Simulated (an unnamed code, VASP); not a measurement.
## Two plane-wave programs on ZrS2

```
Zr S
1.0
     3.54194    0.00000    0.00000
    -1.77097    3.06741    0.00000
     0.00000    0.00000   32.00000
Zr S
1 2
Direct
  0.00000 0.00000 0.50000
  0.33333 0.66667 0.54922
  0.33333 0.66667 0.45078
```

The cell was built by a generator and needn't be a form met in nature.

Alike in both runs: functional PBE; dispersion D3(BJ); k mesh 6 × 6 × 1; occupations gaussian, width 0.1 eV; no spin polarisation.

The unnamed code relaxed the structure, and its values are those at the end. VASP's run is a single point on that final structure, the one shown.

|  | VASP | unnamed code |
| --- | --- | --- |
| version | VASP 6.6.1 | unnamed code |
| potentials or method | VASP PAW PBE potentials, release 64 (Zr_sv, S) | scalar-relativistic, plane waves, PAW |
| plane-wave cutoff (eV) | 520 | 420 |
| valence electrons in the cell | 24 | 24 |

```tsv
	VASP	unnamed code	unnamed code less VASP
gap on the k mesh at the Fermi level (eV)	1.08	1.07	-0.010
least direct gap on the mesh (eV)	1.24	1.23	-0.010
```

As with any semilocal functional, this PBE gap is likely too small.

How long it took:

|  | unnamed code | VASP |
| --- | --- | --- |
| wall time | 34 s | not given |
| run on | 1 thread | 1 core |
| processor | Arm Neoverse V1 | Intel Xeon Platinum 8259CL (Skylake/Cascade Lake) |
| launch command | `dft run input.yaml --threads 1 --pin off --max-ram 3072MiB --backend cpu --events-out ev --progress --plain --runs-dir out` | `mpirun -np 1 vasp_std > vasp.out` |

Each run was timed once on a host shared with other jobs, which can slow it. The unnamed code's time covers its whole relaxation, of 6 steps. The unnamed code was a development build.
